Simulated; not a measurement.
This is a single-point calculation with a PAW code on YN (rocksalt); the level of theory is PBE. The cell was relaxed with r2SCAN and then strained (biaxial +5.44 % in x and y, z held), with the atoms relaxed again with r2SCAN; k points keep the names of the unstrained zone.

Input (YAML):
```yaml
crystal:
  lattice:
    - [0.0, 2.5812219643, 2.4480481452]
    - [2.5812219643, 0.0, 2.4480481452]
    - [2.5812219643, 2.5812219643, 0.0]
  atoms:
    - { symbol: "Y", position: [0.0, 0.0, 0.0] }
    - { symbol: "N", position: [0.5, 0.5, 0.5] }
kpoints:
  mp_grid: { grid: [10, 10, 10] }
  band_path:
    path:
      - [0.0, 0.0, 0.0]
      - [0.5, 0.0, 0.5]
      - [0.625, 0.25, 0.625]
      - [0.375, 0.375, 0.75]
      - [0.5, 0.5, 0.5]
      - [0.5, 0.25, 0.75]
    npoints: 1
hamiltonian:
  xc: pbe
scf:
  occupations: { method: fermi_dirac, width: 0.02 }
  n_extra_bands: 4
output:
  forces: true
  stress: true
  eigenvalues: true
```

Command: `dft run input.yaml --threads 4 --pin off --max-ram 3686MiB --backend cpu --events-out ev --progress --plain --runs-dir out`.

Question: What will the output look like, and what does it show?

Answer: The output, standing remarks left out:
```
Functional definition: PBE
Crystal: 2 atoms, lattice volume = 32.621 Å³
Basis set: ecut = 420 eV, 621 PW (Γ)
Bands: 12, of which v1, the nominal top of the filled ones, is band 8 counted from 1 (7 counted from 0)
Symmetry: 16 space group operations
Space group: I4/mmm (ITA 139)
k-points: 102 of 1000
SCF iter   1: HF=-4235.919595 eV  Δρ=1.17e-3  dr2=3.97e-4
preconditioner: auto → none  [insulator: Δε(μ)=0.134 eV  σ=0.020 eV  ℏωp=24.3 eV]
SCF iter   2: HF=-4235.919089 eV  Δρ=2.94e-4  dr2=1.61e-5
SCF iter   3: HF=-4235.919110 eV  Δρ=1.17e-4  dr2=1.68e-6
SCF iter   4: HF=-4235.919117 eV  Δρ=1.96e-5  dr2=4.69e-8
SCF iter   5: HF=-4235.919117 eV  Δρ=1.94e-6  dr2=4.94e-10
SCF iter   6: HF=-4235.919117 eV  Δρ=1.26e-7  dr2=5.53e-12
SCF 1 converged in 6 iterations: F = -4235.919117 eV  dr2 = 5.53e-12
NSCF: frozen V_eff on 6 k-points
SCF converged after 6 iterations
Free energy (F): -4235.919117 eV
Internal energy: -4235.919108 eV  (E = F + TS)
E sigma→0 (E₀):  -4235.919113 eV
Entropy (-TS):   -0.000009 eV (-0.005 meV/atom)
Fermi energy:    10.702145 eV
--- Per-component energies (eV) ---
  E_band       = -76.034564
  E_kinetic    = 431.839060
  E_local      = -658.981810
  E_nonlocal   = 94.307602
  E_hartree    = 202.065390
  E_xc         = -233.970310
  E_vxc        = -276.135701
  E_paw        = -2951.671486
  E_vpaw       = -71.194542
  E_ewald      = -1119.507649
  E_smearing   = -0.000009
--- Forces (eV/Å), atoms counted from 1 ---
  atom   1  Y       0.00000      0.00000      0.00000
  atom   2  N       0.00000      0.00000      0.00000
--- Stress (GPa, compression-positive) ---
      -14.577686       0.000000       0.000000
        0.000000     -14.577686       0.000000
        0.000000       0.000000      -7.151992
  P = ⅓ Tr σ = -12.1025 GPa (-121.025 kbar)
--- Band table (eV; the first three rows and the last of 102) ---
  k-point 0: bands = […, -10.5142, -10.4575, -2.1083, 10.4569, 10.4569, 10.6287, 13.3571, 13.3571, 13.4995, 13.7533]
  k-point 1: bands = […, -10.5227, -10.4755, -1.9804, 9.8838, 10.1628, 10.2904, 13.4630, 13.5977, 13.8601, 14.1279]
  k-point 2: bands = […, -10.5447, -10.4897, -1.6471, 8.7741, 9.5684, 9.6585, 13.6954, 14.2213, 14.3385, 15.3031]
  k-point 101: bands = […, -10.7724, -10.7724, -1.6645, 9.1343, 9.9437, 9.9437, 10.7756, 16.6834, 16.7526, 17.5687]
```
Only the leading digits can be foreseen; the rest is this run's record.

The rows of the band table are 0: (0, 0, 0) = Γ, 1: (0, 0, 0.100), 2: (0, 0, 0.200), 101: (-1/2, -1/2, 0).

bands.tsv, columns around the gap (it counts bands from 0):
```tsv
# k_distance	band_3	band_4	band_5	band_6	band_7	band_8	band_9	band_10	band_11
# fermi_ev = 10.702145
# [0, 0, 0] at k_distance = 0.000000
# [0.5, 0, 0.5] at k_distance = 1.217095
# [0.625, 0.25, 0.625] at k_distance = 1.659263
# [0.375, 0.375, 0.75] at k_distance = 2.411487
# [0.5, 0.5, 0.5] at k_distance = 3.184069
# [0.5, 0.25, 0.75] at k_distance = 4.068404
# levels_relative_to = fermi_ev
0.000	-21.160	-12.810	-0.245	-0.245	-0.073	2.655	2.655	2.797	3.051
1.217	-21.388	-12.377	-1.968	-0.668	-0.498	0.227	5.528	6.413	6.595
1.659	-21.338	-12.022	-2.261	-1.992	-1.402	2.260	5.433	6.301	6.322
2.411	-21.417	-12.108	-2.262	-1.580	-1.418	1.993	5.366	6.079	6.732
3.184	-21.216	-11.459	-3.952	-2.185	-2.173	4.935	5.491	5.694	5.828
4.068	-21.468	-12.094	-2.070	-1.856	-1.499	3.314	3.406	6.314	6.977
```
In order the rows are Γ, X, U, K, L, W.

The PBE gap is indirect, 0.15 eV (Γ to k = (-1/2, -1/2, 0)), below the direct gap of 0.72 eV at X. The gap is the least over the mesh and the extra points. The mean pressure at these positions is -12.10 GPa, compression counted positive.

The values are computed, spin-unpolarised, and not measurements.

Timing: the PBE single point behind this (2 atoms in its input) took 0.58 s of wall time on 4 threads (processor not recorded). The program was a development build.
